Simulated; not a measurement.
Level of theory: DFT PBE, scalar-relativistic, plane waves, PAW, and for the lanthanide a 4f-in-core norm-conserving potential. Settings: cutoff 690 eV, Γ-centred meshes spaced at most about 0.3 Å⁻¹, and about 0.25 Å⁻¹ or finer for metals (2π included), Gaussian smearing. No spin polarisation.

Temperature and zero-point effects are left out.

Task: Which of these relaxed structures of TmO4 is the lowest in energy?
A.

Space group I4/mmm (No. 139). a = 4.488 Å, b = 4.488 Å, c = 6.050 Å, α = 90.00°, β = 90.00°, γ = 90.00°
| atom | site | symmetry | x | y | z |
| --- | --- | --- | --- | --- | --- |
| Tm | 2a | 4/mmm | 0.0000 | 0.0000 | 0.0000 |
| O | 4c | mmm. | 0.0000 | 0.5000 | 0.0000 |
| O | 4e | 4mm | 0.0000 | 0.0000 | 0.3948 |

B.

Space group P4/mmm (No. 123). a = 4.627 Å, b = 4.627 Å, c = 4.084 Å, α = 90.00°, β = 90.00°, γ = 90.00°
```json
{"atom": "Tm", "site": "1a", "symmetry": "4/mmm", "x": "0.0000", "y": "0.0000", "z": "0.0000"}
{"atom": "O", "site": "4n", "symmetry": "m2m.", "x": "0.1497", "y": "0.5000", "z": "0.0000"}
```

C.

Space group Pm-3m (No. 221). a = 4.332 Å, b = 4.332 Å, c = 4.332 Å, α = 90.00°, β = 90.00°, γ = 90.00°
| atom | site | symmetry | x | y | z |
| --- | --- | --- | --- | --- | --- |
| Tm | 1a | m-3m | 0.0000 | 0.0000 | 0.0000 |
| O | 3d | 4/mm.m | 0.5000 | 0.0000 | 0.0000 |
| O | 1b | m-3m | 0.5000 | 0.5000 | 0.5000 |

Result: A. The next of these, B, lies 138 meV/atom higher. Counting O atoms around Tm (those within 1.25 times the shortest such distance or 1.15 times the sum of covalent radii, 1.27 where that leaves under three): A has Tm 6; B has Tm 8; C has Tm 6. A holds O–O pairs (shortest 1.27 Å, as in superoxide); B holds O–O pairs (shortest 1.39 Å, as in superoxide) (bonds between like non-metal atoms; other contacts aren't counted). All come from invented guesses.

In I4/mmm, P4/mmm, Pm-3m an odd number of valence electrons (the lanthanide is held trivalent, its 4f shell in the core) allows no gap without spin; another valence of the lanthanide, a larger cell or a magnetic state could open one. A magnetic state wasn't ruled out in cells without spin, among them I4/mmm, P4/mmm, Pm-3m. Cells relaxed within their symmetry can be saddle points. Some structure types and database cells were kept out of the candidates from the start, so a known form may be missing.

The lanthanide is trivalent by construction, without f bands, f moments or other valences.
